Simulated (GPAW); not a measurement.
# AgAu: optical spectrum with PBE

AgAu:

```
Ag Au
1.0
     0.00000    2.60089    2.60089
     2.60089    0.00000    2.60089
     2.60089    2.60089    0.00000
Ag Au
1 1
Direct
  0.50000 0.50000 0.50000
  0.00000 0.00000 0.00000
```

The cell was built by a generator and needn't be a form met in nature.

* Program: GPAW 26.7.0
* Task: optical spectrum
* Functional: PBE
* Potentials or basis: GPAW PAW data sets (gpaw-data 1.2.1)
* Cutoff: 450 eV
* Basis: pw
* k mesh: 7 × 7 × 7
* Occupations: fermi-dirac, width 0.05 eV
* Spin: no spin polarisation
* Eta: 0.1 eV
* Response ecut: 50 eV
* Scissors: 0 eV
* Kernel: RPA
* Maxiter: 150
* Response k mesh: 22 × 22 × 22
* Domega0: 0.05 eV
* Omega2: 10 eV
* Response bands: 34
* Directions: ["x"]
* Intraband: yes

- Band gap on the k mesh: none (metal or under the smearing width)

Dielectric function (mean over the directions given):
```tsv
energy (eV)	real part	imaginary part
0.67	-128.50	117.07
1.54	-32.90	10.02
2.54	-6.76	4.94
3.56	-2.87	7.81
4.44	-2.32	5.79
5.38	-2.24	4.99
6.39	-1.96	3.79
7.38	-1.30	2.67
8.25	-1.19	2.38
9.27	-0.98	1.62
10.26	-0.72	1.35
11.31	-0.27	1.03
12.19	0.02	0.84
13.24	0.37	0.76
14.22	0.52	0.83
15.26	0.68	0.90
16.21	0.89	1.15
17.36	0.54	1.11
18.58	0.45	0.95
19.87	0.58	0.80
```

Wall time 5.5 min on 1 thread of Arm Neoverse V1, on a shared host, peak memory 0.54 GiB.

Caveat: the intraband term hangs on this k mesh; the long-wavelength limit can be off by several per cent where d states take part; independent-particle spectra lack excitons. The run has no spin-orbit coupling, so splittings on Au are missing.
